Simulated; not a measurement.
Cr started on an Al site in zincblende AlP, 64 atoms, charge 0

Theory: DFT, PBEsol, PAW, plane waves.

Command:

```sh
dft run in.yaml --threads 8 --pin off --max-ram 118750MiB --runs-dir r --events-out ev --progress --plain --backend cuda --devices 0,
```

The input less its lattice and atoms (starting moments on atoms near the defect: 1 μB in all):

```yaml
crystal:
  symmetry: { detect: false }
kpoints:
  mp_grid: { grid: [1, 1, 1], shift: [0.25, 0.25, 0.25] }
hamiltonian:
  xc: pbesol
magnetization:
  spin_polarized: true
  initial_magnetization: 1
  spin_locking: { lock_magnetization: hard }
scf:
  occupations: { method: fermi_dirac, width: 0.01 }
relax:
  f_tol: 0.03
  max_steps: 80
  escape_saddle: false
  adjacent_minimum: "off"
output:
  forces: true
  eigenvalues: true
  populations: true
```

Start:

```
Al Cr P
1.0
    10.94000    0.00000    0.00000
     0.00000   10.94000    0.00000
     0.00000    0.00000   10.94000
Al Cr P
31 1 32
Direct
  0.00141 0.99873 0.99971
  0.00024 0.99841 0.50367
  0.00344 0.50305 0.00200
  0.00017 0.49773 0.49745
  0.50023 0.99721 0.99905
  0.50082 0.00293 0.50177
  0.49943 0.50190 0.99826
  0.25105 0.24771 0.00088
  0.25330 0.24772 0.49982
  0.25095 0.74957 0.99801
  0.25024 0.74989 0.49807
  0.74904 0.24670 0.00201
  0.75203 0.24929 0.49907
  0.74954 0.74853 0.00043
  0.75122 0.75018 0.49815
  0.24899 0.99994 0.25011
  0.25108 0.00239 0.75161
  0.24896 0.49816 0.25009
  0.24811 0.50272 0.75168
  0.75021 0.99639 0.24954
  0.74868 0.00170 0.75232
  0.75057 0.50187 0.25093
  0.75035 0.50038 0.74789
  0.99596 0.25051 0.25115
  0.00116 0.25226 0.75111
  0.00028 0.74907 0.25146
  0.00158 0.74996 0.75098
  0.49775 0.24806 0.24793
  0.50057 0.25173 0.75027
  0.49591 0.74556 0.24884
  0.49923 0.75296 0.74974
  0.49928 0.49916 0.50229
  0.12508 0.12564 0.12587
  0.12887 0.12592 0.62412
  0.12355 0.62624 0.12526
  0.12503 0.62249 0.62557
  0.62548 0.12604 0.12600
  0.62224 0.12422 0.62721
  0.62640 0.62524 0.12551
  0.62598 0.62519 0.62482
  0.37345 0.37445 0.12713
  0.37457 0.37496 0.62460
  0.37539 0.87367 0.12451
  0.37612 0.87652 0.62402
  0.87638 0.37169 0.12536
  0.87236 0.37544 0.62589
  0.87736 0.87470 0.12474
  0.87210 0.87554 0.62545
  0.37735 0.12442 0.37476
  0.37554 0.12581 0.87712
  0.37360 0.62462 0.37610
  0.37869 0.62125 0.87887
  0.87278 0.12265 0.37481
  0.87566 0.12378 0.87378
  0.87843 0.62477 0.37305
  0.87540 0.62877 0.87403
  0.12510 0.37760 0.37554
  0.12614 0.37544 0.87650
  0.12701 0.87258 0.37440
  0.12759 0.87496 0.87391
  0.62394 0.37399 0.37444
  0.62523 0.37940 0.87489
  0.62326 0.87431 0.37756
  0.62453 0.87281 0.87708
```

Steps:

| step | energy less the first (eV) | largest force component (eV/Å) |
| --- | --- | --- |
| start | 0.000 | 0.886 |
| 1 | -0.442 | 0.323 |
| 2 | -0.503 | 0.032 |
| 3 | -0.504 | 0.005 |

A structure on the way, about -0.44 eV from the start:

```xyz
64
Lattice="10.9400 0.0000 0.0000 0.0000 10.9400 0.0000 0.0000 0.0000 10.9400" Properties=species:S:1:pos:R:3 pbc="T T T"
Al    0.0039   10.9284    0.0086
Al   10.9381   10.9326    5.4955
Al    0.0216    5.4812    0.0113
Al    0.0102    5.4572    5.4635
Al    5.4752   10.9249   10.9366
Al    5.4815    0.0029    5.4831
Al    5.4659    5.4811   10.9163
Al    2.7461    2.7236    0.0082
Al    2.7492    2.7248    5.4713
Al    2.7423    8.2077   10.9361
Al    2.7516    8.1860    5.4609
Al    8.2009    2.7214    0.0142
Al    8.2048    2.7405    5.4745
Al    8.2003    8.1898    0.0019
Al    8.1997    8.2062    5.4625
Al    2.7264   10.9362    2.7446
Al    2.7395    0.0118    8.2103
Al    2.7308    5.4464    2.7477
Al    2.7363    5.4833    8.1901
Al    8.2025   10.9341    2.7404
Al    8.2059    0.0041    8.2097
Al    8.1935    5.4850    2.7579
Al    8.1984    5.4625    8.1877
Al   10.9158    2.7458    2.7351
Al    0.0052    2.7471    8.2121
Al    0.0021    8.1936    2.7424
Al   10.9347    8.1969    8.2186
Al    5.4606    2.7367    2.7350
Al    5.4772    2.7637    8.1894
Al    5.4524    8.1726    2.7500
Al    5.4844    8.2092    8.1867
Cr    5.4786    5.4665    5.4823
P     1.3685    1.3692    1.3772
P     1.3776    1.3732    6.8373
P     1.3718    6.8357    1.3704
P     1.3670    6.8375    6.8440
P     6.8349    1.3762    1.3731
P     6.8285    1.3647    6.8495
P     6.8383    6.8334    1.3747
P     6.8302    6.8061    6.8050
P     4.1048    4.1072    1.3743
P     4.1293    4.1337    6.7813
P     4.1097    9.5679    1.3788
P     4.1063    9.5707    6.8403
P     9.5676    4.1034    1.3734
P     9.5683    4.1035    6.8405
P     9.5726    9.5706    1.3758
P     9.5659    9.5664    6.8381
P     4.1166    1.3619    4.1078
P     4.1144    1.3772    9.5761
P     4.1286    6.7828    4.1383
P     4.1163    6.8315    9.5771
P     9.5681    1.3685    4.1117
P     9.5770    1.3586    9.5713
P     9.5873    6.8387    4.1075
P     9.5693    6.8330    9.5744
P     1.3643    4.0998    4.1130
P     1.3839    4.1047    9.5730
P     1.3748    9.5554    4.1135
P     1.3769    9.5711    9.5670
P     6.8010    4.1301    4.1383
P     6.8463    4.1128    9.5782
P     6.8342    9.5695    4.1056
P     6.8395    9.5640    9.5790
```

End:

```
Al Cr P
1.0
    10.94000    0.00000    0.00000
     0.00000   10.94000    0.00000
     0.00000    0.00000   10.94000
Al Cr P
31 1 32
Cartesian
  0.0019 10.9375 0.0030
  0.0015 10.9336 5.4778
  0.0039 5.4720 0.0002
  0.0014 5.4662 5.4724
  5.4764 10.9371 0.0024
  5.4696 10.9376 5.4723
  5.4700 5.4667 0.0030
  2.7401 2.7316 0.0027
  2.7317 2.7381 5.4701
  2.7406 8.2013 0.0016
  2.7487 8.1824 5.4782
  8.2012 2.7344 0.0027
  8.1973 2.7430 5.4870
  8.2061 8.2027 0.0027
  8.1994 8.1961 5.4691
  2.7392 10.9394 2.7378
  2.7390 10.9342 8.2075
  2.7380 5.4626 2.7503
  2.7512 5.4763 8.1876
  8.2020 10.9378 2.7391
  8.2056 10.9385 8.2087
  8.1976 5.4854 2.7509
  8.1985 5.4636 8.1991
  10.9355 2.7327 2.7371
  0.0058 2.7315 8.2079
  0.0076 8.2028 2.7360
  10.9366 8.2028 8.2088
  5.4652 2.7418 2.7464
  5.4692 2.7524 8.1910
  5.4704 8.1862 2.7566
  5.4777 8.1918 8.1951
  5.4810 5.4646 5.4760
  1.3690 1.3673 1.3716
  1.3734 1.3632 6.8431
  1.3784 6.8349 1.3735
  1.3647 6.8355 6.8412
  6.8370 1.3726 1.3779
  6.8366 1.3655 6.8431
  6.8372 6.8373 1.3709
  6.8074 6.7915 6.7941
  4.1026 4.1034 1.3723
  4.1451 4.1509 6.7656
  4.1085 9.5658 1.3766
  4.1074 9.5677 6.8402
  9.5655 4.1055 1.3764
  9.5797 4.1023 6.8449
  9.5748 9.5716 1.3727
  9.5677 9.5664 6.8409
  4.1026 1.3677 4.1092
  4.1088 1.3702 9.5700
  4.1522 6.7653 4.1613
  4.1099 6.8361 9.5729
  9.5672 1.3698 4.1098
  9.5746 1.3681 9.5779
  9.5817 6.8412 4.1086
  9.5681 6.8336 9.5714
  1.3623 4.0990 4.1053
  1.3825 4.1026 9.5674
  1.3806 9.5649 4.1076
  1.3697 9.5691 9.5764
  6.7930 4.1477 4.1513
  6.8381 4.1033 9.5753
  6.8389 9.5715 4.1078
  6.8404 9.5662 9.5715
```

The calculation finished and met its thresholds.

Time: 14 s of wall time on one NVIDIA GB300 with 8 processor threads, on a host shared with other runs; peak host memory 2 GiB.

Question: How much energy did the relaxation gain, and which atom moved most?

Answer: 0.50 eV in 3 steps, from a start with small random displacements; atom 51 (P) moved 0.11 Å, the median atom 0.03 Å (drift of the whole cell removed).

The moment started at 1 μB and ended at 1.0 μB; no other spin state is shown. The one k point has no symmetry partners, which can distort the end along one axis.
